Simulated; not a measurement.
Theory: DFT PBE, scalar-relativistic, plane waves, PAW. All cells share a 420 eV cutoff and Γ-centred k meshes spaced at most about 0.3 Å⁻¹ (about 0.25 or finer for metals, 2π included). No spin polarisation.

Each guess is relaxed in cell and atoms at zero pressure, on a coarse mesh first where it starts far from rest and then on a converged one. The steps can't lower the symmetry of the start, but it can rise. Energies are static (0 K, no zero-point motion).

Two unrelaxed guesses for Lu5F:

Guess 1.

Space group I4/mmm (No. 139). a = 6.531 Å, b = 6.531 Å, c = 7.298 Å, α = 90.00°, β = 90.00°, γ = 90.00°
```json
{"atom": "Lu", "site": "8h", "symmetry": "m.2m", "x": "0.2115", "y": "0.2115", "z": "0.0000"}
{"atom": "Lu", "site": "2b", "symmetry": "4/mmm", "x": "0.0000", "y": "0.0000", "z": "0.5000"}
{"atom": "F", "site": "2a", "symmetry": "4/mmm", "x": "0.0000", "y": "0.0000", "z": "0.0000"}
```

Guess 2.

Space group P-62m (No. 189). a = 5.652 Å, b = 5.652 Å, c = 5.319 Å, α = 90.00°, β = 90.00°, γ = 120.00°
| atom | site | symmetry | x | y | z |
| --- | --- | --- | --- | --- | --- |
| Lu | 3g | m2m | 0.3266 | 0.0000 | 0.5000 |
| Lu | 2c | -6.. | 0.3333 | 0.6667 | 0.0000 |
| F | 1a | -62m | 0.0000 | 0.0000 | 0.0000 |

Task: Where do they end, and which end is lower?

Result: Guess 2 ends lower, by 109 meV/atom. Guess 1: I4/mmm at 25.9 Å³/atom → I4/mmm at 30.5 Å³/atom; Guess 2: P-62m at 24.5 Å³/atom → P-62m at 26.5 Å³/atom. Counting Lu atoms around F (those within 1.25 times the shortest such distance or 1.15 times the sum of covalent radii, 1.27 where that leaves under three; the shortest distance is added where it exceeds 1.18 times the sum of covalent radii), the end of guess 1 has F 4 and the end of guess 2 has F 12 from 3.3 Å. End of guess 1. Conventional cell: a = 7.836 Å, c = 5.954 Å. Lu on a site of symmetry m2m is surrounded by 1 F at 2.37 Å, 5 Lu at 3.08–3.35 Å and 2 Lu at 3.80 Å; Lu on a site of symmetry 4/mmm is surrounded by 2 F at 2.98 Å, 4 Lu at 3.17 Å and 8 Lu at 3.80 Å; F is surrounded by 4 Lu at 2.37 Å and 2 Lu at 2.98 Å. End of guess 2. Conventional cell: a = 5.845 Å, c = 5.377 Å. Around Lu on a site of symmetry m2m lie 10 Lu at 3.28–3.42 Å and 2 F at 3.29 Å; around Lu on a site of symmetry -6 lie 9 Lu at 3.34–3.37 Å and 3 F at 3.37 Å; around F lie 12 Lu at 3.29–3.37 Å.

Ends held by symmetry can be saddle points.
